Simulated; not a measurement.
# TiAs (P4/mmm): a series of runs, part 2 of 2

The steps go on from the part before.

**3. Relaxation of cell and atoms, LDA+U**

File input.yaml:

```yaml
crystal:
  lattice:
    - [3.58633, 0.0, 0.0]
    - [0.0, 3.58633, 0.0]
    - [0.0, 0.0, 2.80932]
  atoms:
    - { symbol: Ti, position: [0.0, 0.0, 0.0] }
    - { symbol: As, position: [0.5, 0.5, 0.0] }
hamiltonian:
  xc: lda
  pseudopotentials: { kind: paw }
  hubbard: { sites: [{ species: Ti, l: d, u_eff: 5.0 }] }
kpoints:
  mp_grid: { grid: [8, 8, 9] }
scf:
  occupations: { method: fermi_dirac, width: 0.05 }
output:
  forces: true
  stress: true
  eigenvalues: true
relax:
  f_tol: 0.01
  max_steps: 40
  cell: { stress_tol: 0.05 }
```

Potentials or basis: built-in PAW.

The run is started by

```console
dft run input.yaml --threads 2 --pin off --max-ram 5632MiB --backend cpu --events-out ev --progress --plain --runs-dir out
```

Wall time 33 s (2 threads of Intel Xeon Platinum 8259CL at 2.50GHz (Skylake/Cascade Lake), shared host); peak memory 0.45 GiB.

Results (log left out):

```
Free energy                            : -7219.9886 eV
Relaxed volume                         : 20.21 Å³/atom
Relaxed cell                           : a = 3.667 Å, b = 3.667 Å, c = 3.005 Å, α = 90.00°, β = 90.00°, γ = 90.00°
Space group after relaxing (to 0.05 Å) : P4/mmm (No. 123)
Energy gained by relaxing              : 56.6 meV/atom
Ionic steps                            : 8
Pressure after relaxing                : 0.0 GPa
Band gap on the k mesh                 : none (metal or under the smearing width)
```

The path:
| step | energy change (eV) | largest force (eV/Å) | volume (Å³) |
| --- | --- | --- | --- |
| 1 | 0.0000 | 0.0000 | 36.13 |
| 2 | -0.0982 | 0.0000 | 38.73 |
| 3 | -0.1098 | 0.0000 | 40.20 |
| 4 | -0.1104 | 0.0000 | 40.30 |
| 5 | -0.1104 | 0.0000 | 40.31 |
| 6 | -0.1131 | 0.0000 | 40.31 |
| 7 | -0.1132 | 0.0000 | 40.42 |
| 8 | -0.1132 | 0.0000 | 40.42 |

Final structure:
```yaml
crystal:
  lattice:
    - [3.66740, 0.00000, 0.00000]
    - [0.00000, 3.66740, 0.00000]
    - [0.00000, 0.00000, 3.00525]
  atoms:
    - { symbol: Ti, position: [0.00000, 0.00000, 0.00000] }
    - { symbol: As, position: [0.50000, 0.50000, 0.00000] }
```

Levels at points of the mesh, in eV from the Fermi level:
```
             k point  band 11  band 12  band 13  band 14  band 15  band 16
  (0.00, 0.00, 0.00)    -3.04    -1.64    -1.64    -0.68    -0.15     2.32
 (0.00, -0.50, 0.00)    -6.46    -3.44    -2.79     1.41     1.66     2.91
(-0.50, -0.50, 0.00)    -4.85    -4.85    -2.75     0.76     1.33     2.02
```

Eigenvalues of the final occupation matrices:
```
  site  spin  trace               eigenvalues
site 1     1   1.33  0.06 0.06 0.12 0.35 0.73
```

Caveat: the plane-wave basis is chosen anew once the cell has moved, so the energies of steps on either side of that aren't comparable; U without spin polarisation on a metal has little footing; the PAW data sets come from PBE, with cores solved anew for the run's functional, which leaves a small shift of forces and pressure; the U is typed as a test and isn't derived for this compound.

**4. Relaxation of cell and atoms, LDA+U**

input.yaml: that of step 3 with these lines changed.

```diff
@@ -11,3 +11,3 @@
   pseudopotentials: { kind: paw }
-  hubbard: { sites: [{ species: Ti, l: d, u_eff: 5.0 }] }
+  hubbard: { sites: [{ species: Ti, l: d, u_eff: 6.0 }] }
 kpoints:
```

The run is started by

```console
dft run input.yaml --threads 2 --pin off --max-ram 5632MiB --backend cpu --events-out ev --progress --plain --runs-dir out
```

It took 34 s on 2 threads of Intel Xeon Platinum 8259CL at 2.50GHz (Skylake/Cascade Lake), shared host; peak memory 0.46 GiB.

It converged, with:

```
Free energy                            : -7219.4154 eV
Relaxed volume                         : 21.09 Å³/atom
Relaxed cell                           : a = 3.721 Å, b = 3.721 Å, c = 3.046 Å, α = 90.00°, β = 90.00°, γ = 90.00°
Space group after relaxing (to 0.05 Å) : P4/mmm (No. 123)
Energy gained by relaxing              : 120.6 meV/atom
Ionic steps                            : 8
Pressure after relaxing                : 0.0 GPa
Band gap on the k mesh                 : none (metal or under the smearing width)
```

Step by step:
| step | energy change (eV) | largest force (eV/Å) | volume (Å³) |
| --- | --- | --- | --- |
| 1 | 0.0000 | 0.0000 | 36.13 |
| 2 | -0.1896 | 0.0000 | 39.23 |
| 3 | -0.2349 | 0.0000 | 42.09 |
| 4 | -0.2357 | 0.0000 | 42.02 |
| 5 | -0.2357 | 0.0000 | 42.03 |
| 6 | -0.2409 | 0.0000 | 42.03 |
| 7 | -0.2411 | 0.0000 | 42.18 |
| 8 | -0.2411 | 0.0000 | 42.18 |

Final structure:
```
Ti As
1.0
     3.72146    0.00000    0.00000
     0.00000    3.72146    0.00000
     0.00000    0.00000    3.04578
Ti As
1 1
Direct
  0.00000 0.00000 0.00000
  0.50000 0.50000 0.00000
```

Levels at points of the mesh, in eV from the Fermi level:
```tsv
k point	band 9	band 10	band 11	band 12	band 13	band 14	band 15	band 16	band 17	band 18
(0.00, 0.00, 0.00)	-33.68	-12.76	-3.36	-1.48	-1.48	0.13	0.20	2.12	2.56	3.47
(0.00, -0.50, 0.00)	-33.68	-11.68	-6.12	-3.15	-3.05	1.86	2.25	3.51	3.58	4.34
(-0.50, -0.50, 0.00)	-33.67	-11.30	-4.58	-4.58	-3.09	0.66	1.51	2.64	3.17	3.17
```

Eigenvalues of the final occupation matrices:
```csv
site,spin,trace,eigenvalues
site 1,1,1.28,0.04 0.04 0.07 0.32 0.80
```

Caveat: the volume moved by over 15 %; the plane-wave basis is chosen anew once the cell has moved, so the energies of steps on either side of that aren't comparable; U without spin polarisation on a metal has little footing; the PAW data sets come from PBE, with cores solved anew for the run's functional, which leaves a small shift of forces and pressure; the U is typed as a test and isn't derived for this compound.

**5. Relaxation of cell and atoms, LDA+U**

input.yaml: that of step 4 with these lines changed.

```diff
@@ -11,3 +11,3 @@
   pseudopotentials: { kind: paw }
-  hubbard: { sites: [{ species: Ti, l: d, u_eff: 6.0 }] }
+  hubbard: { sites: [{ species: Ti, l: d, u_eff: 8.0 }] }
 kpoints:
@@ -20,2 +20,6 @@
   eigenvalues: true
+  write_density: true
+  write_potential: true
+  elf: true
+  volumetric_format: npy
 relax:
```

The run is started by

```console
dft run input.yaml --threads 2 --pin off --max-ram 5632MiB --backend cpu --events-out ev --progress --plain --runs-dir out
```

Wall time 37 s (2 threads of Intel Xeon Platinum 8259CL at 2.50GHz (Skylake/Cascade Lake), shared host); peak memory 0.49 GiB.

The run converged. Its results:

* Free energy: -7218.5191 eV
* Relaxed volume: 22.54 Å³/atom
* Relaxed cell: a = 3.837 Å, b = 3.837 Å, c = 3.062 Å, α = 90.00°, β = 90.00°, γ = 90.00°
* Space group after relaxing (to 0.05 Å): P4/mmm (No. 123)
* Energy gained by relaxing: 227.0 meV/atom
* Ionic steps: 9
* Pressure after relaxing: 0.0 GPa
* Band gap on the k mesh: none (metal or under the smearing width)

Step by step:
```
step  energy change (eV)  largest force (eV/Å)  volume (Å³)
   1              0.0000                0.0000        36.13
   2             -0.3382                0.0000        40.15
   3             -0.4371                0.0000        43.50
   4             -0.4433                0.0000        44.79
   5             -0.4433                0.0000        44.71
   6             -0.4533                0.0000        44.71
   7             -0.4538                0.0000        45.04
   8             -0.4538                0.0000        45.08
   9             -0.4539                0.0000        45.08
```

Final structure:
```
Ti As
1.0
     3.83656    0.00000    0.00000
     0.00000    3.83656    0.00000
     0.00000    0.00000    3.06250
Ti As
1 1
Cartesian
  0.0000 0.0000 0.0000
  1.9183 1.9183 0.0000
```

Levels at points of the mesh, in eV from the Fermi level:
| k point | band 10 | band 11 | band 12 | band 13 | band 14 | band 15 | band 16 | band 17 |
| --- | --- | --- | --- | --- | --- | --- | --- | --- |
| (0.00, 0.00, 0.00) | -12.08 | -4.01 | -1.20 | -1.20 | 1.54 | 1.65 | 1.76 | 3.07 |
| (0.00, -0.50, 0.00) | -11.14 | -5.44 | -3.91 | -2.07 | 2.90 | 3.46 | 3.56 | 4.74 |
| (-0.50, -0.50, 0.00) | -10.62 | -4.04 | -4.04 | -3.84 | 0.62 | 2.47 | 3.89 | 3.92 |

Eigenvalues of the final occupation matrices:
```tsv
site	spin	trace	eigenvalues
site 1	1	1.22	0.02 0.02 0.04 0.23 0.90
```

Caveat: the electronic state changed during the relaxation; the volume moved by over 15 %; the plane-wave basis is chosen anew once the cell has moved, so the energies of steps on either side of that aren't comparable; U without spin polarisation on a metal has little footing; the PAW data sets come from PBE, with cores solved anew for the run's functional, which leaves a small shift of forces and pressure; the U is typed as a test and isn't derived for this compound.

**6. Summary**

| U | gap on the mesh (eV) | pressure (GPa) | relaxed volume (Å³/atom) |
| --- | --- | --- | --- |
| Ti d U = 4 eV | none | 0.0 | 19.00 |
| Ti d U = 5 eV | none | 0.0 | 20.21 |
| Ti d U = 6 eV | none | 0.0 | 21.09 |
| Ti d U = 8 eV | none | 0.0 | 22.54 |

Alike in all rows: task relaxation of cell and atoms; level LDA+U; potentials or basis built-in PAW; no spin polarisation; cell relaxed; k mesh 8 × 8 × 9; cutoff (eV) 420; smearing fermi-dirac 0.05 eV.

Caveats: the plane-wave basis is chosen anew once the cell has moved, so the energies of steps on either side of that aren't comparable; U without spin polarisation on a metal has little footing; the PAW data sets come from PBE, with cores solved anew for the run's functional, which leaves a small shift of forces and pressure; the U is typed as a test and isn't derived for this compound; the volume moved by over 15 % (some runs); the electronic state changed during the relaxation (some runs).

Absolute energies hang on the potentials; compare differences alone.
